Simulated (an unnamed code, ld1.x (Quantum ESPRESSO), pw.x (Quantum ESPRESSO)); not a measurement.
**titanium: does the RRKJ potential hold in the solid?**

* Element: titanium (Ti)
* Generator: ld1.x (Quantum ESPRESSO) 7.5
* Type: norm-conserving RRKJ (Kleinman–Bylander form)
* Functional: PBEsol
* Relativity: scalar-relativistic
* Frozen core: [Ar]
* Valence charge: 4
* Reference configuration: 3d2 4s1 4p1
* Partial waves: 4p (bound): rc 3.90 bohr; 3d (bound): rc 1.70 bohr; 4s (bound): rc 2.95 bohr
* Local potential: the s channel
* Core correction: a·sin(br)/r model core inside 1.35 bohr
* rho0: 0.01

Atomic tests: cutoffs needed: 50 Ry and 60 Ry (the cutoffs (Ry, on a coarse ladder) from which the occupation-weighted sum of valence levels, in a spherical-Bessel basis at the reference potential, stays within 10 and 1 mRy of its value at 400 Ry); ghost test: no extra level below or beside the all-electron valence levels (p, d, s, f tested) (spherical-Bessel basis up to 400 Ry, 20 bohr box); configuration tests: 1 of 7 tests not solved or not reliable.

Crystal test: bcc Ti in pw.x 7.5, no spin, 14³ k-points, Fermi–Dirac smearing 0.01 Ry, cutoffs 75/300 Ry. The reference is all-electron LAPW (unnamed code) with the same functional, mesh and smearing; V0 and B0 come from Birch–Murnaghan fits to the pressures at five volumes. Errors are pseudo minus all-electron; Δ is the rms difference of the E(V) curves that follow from these fits, minima aligned, over ±6 % about the mean V0. Mesh and smearing are coarse, so the numbers serve the comparison and aren't converged zero-temperature values; the lattice is a test structure that the element need not adopt.

```
V (Å³/atom)  P all-electron (GPa)  P pseudo (GPa)
     15.812                  6.28           15.79
     16.228                  3.02           11.59
     16.644                  0.09            7.84
     17.060                 -2.55            4.49
     17.476                 -4.91            1.49
```

All-electron: a0 = 3.218 Å (V0 = 16.66 Å³/atom), B0 = 110.7 GPa.

Pseudopotential: mean pressure error (GPa): +7.85. The pressure does not cross zero within the volumes sampled, so no fit is given. The largest radius (3.90 bohr) exceeds half the bond length (2.63 bohr), so the spheres overlap, which is one possible source of error among others. This is a poor potential for the solid. Atomic configuration tests: 1 of 7 tests not solved or not reliable.

Task: At the middle volume, how do free energy and pressure move when the wave cutoff is lowered (ecutrho kept at four times it)?

Result:

```csv
cutoff (Ry),shift of F (meV/atom),shift of P (GPa)
34,+3835.3,-115.95
45,+461.3,-29.40
60,+4.4,-0.45
```

The run at the middle volume (104 k-points, 7 iterations) took about 11 s on one core of a shared host (Neoverse-V1, 32 threads, 247 GiB, load 12).
